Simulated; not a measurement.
**Relaxing palladium (A15)**

Computed with DFT, revPBE, plane waves (420 eV) with PAW, scalar-relativistic. The PAW files were generated under PBE, with cores re-solved for the functional.

k-point mesh 5×5×5, Fermi-Dirac smearing 0.05 eV, starting moments 0.50 ×8 μB. Cell and atoms relax.

Starting structure:

```yaml
crystal:
  lattice:
    - [4.9008408999, 0.0, 0.0]
    - [0.0, 4.9008408999, 0.0]
    - [0.0, 0.0, 4.9008408999]
  atoms:
    - { symbol: Pd, position: [0.0, 0.0, 0.0], spin: 0.5 }
    - { symbol: Pd, position: [0.5, 0.5, 0.5], spin: 0.5 }
    - { symbol: Pd, position: [0.25, 0.0, 0.5], spin: 0.5 }
    - { symbol: Pd, position: [0.75, 0.0, 0.5], spin: 0.5 }
    - { symbol: Pd, position: [0.5, 0.25, 0.0], spin: 0.5 }
    - { symbol: Pd, position: [0.5, 0.75, 0.0], spin: 0.5 }
    - { symbol: Pd, position: [0.0, 0.5, 0.25], spin: 0.5 }
    - { symbol: Pd, position: [0.0, 0.5, 0.75], spin: 0.5 }
hamiltonian:
  xc: revpbe
  pseudopotentials:
    kind: paw
    paw:
      Pd: "pseudopotentials/Pd.paw"
basis:
  ecutwfc: 420
  fft_grid_basis: typed
kpoints:
  mp_grid: { grid: [5, 5, 5], shift: [0, 0, 0] }
magnetization:
  spin_polarized: true
scf:
  occupations: { method: fermi_dirac, width: 0.05 }
relax:
  max_steps: 60
  f_tol: 0.01
  cell: {}
```

Problem. What cell does the relaxation end in?

Solution. Pm-3n with a = 5.049 Å; 16.09 Å³ per atom against 14.71 at the start (9.4 %).

Problem. How much energy does the relaxation gain?

Solution. 63.8 meV per atom.

Problem. Which magnetic state does it end in?

Solution. non-magnetic.

Cost: the revPBE relaxation behind this (8 atoms in its input) took 28 s of wall time on 4 threads of Arm Neoverse V1, with a peak memory of 0.6 GiB. Command: `dft run input.yaml --threads 4 --pin off --max-ram 8192MiB --backend cpu --events-out ev --progress --plain --runs-dir out`. The host was shared, so the time is rough. The program was a development build.
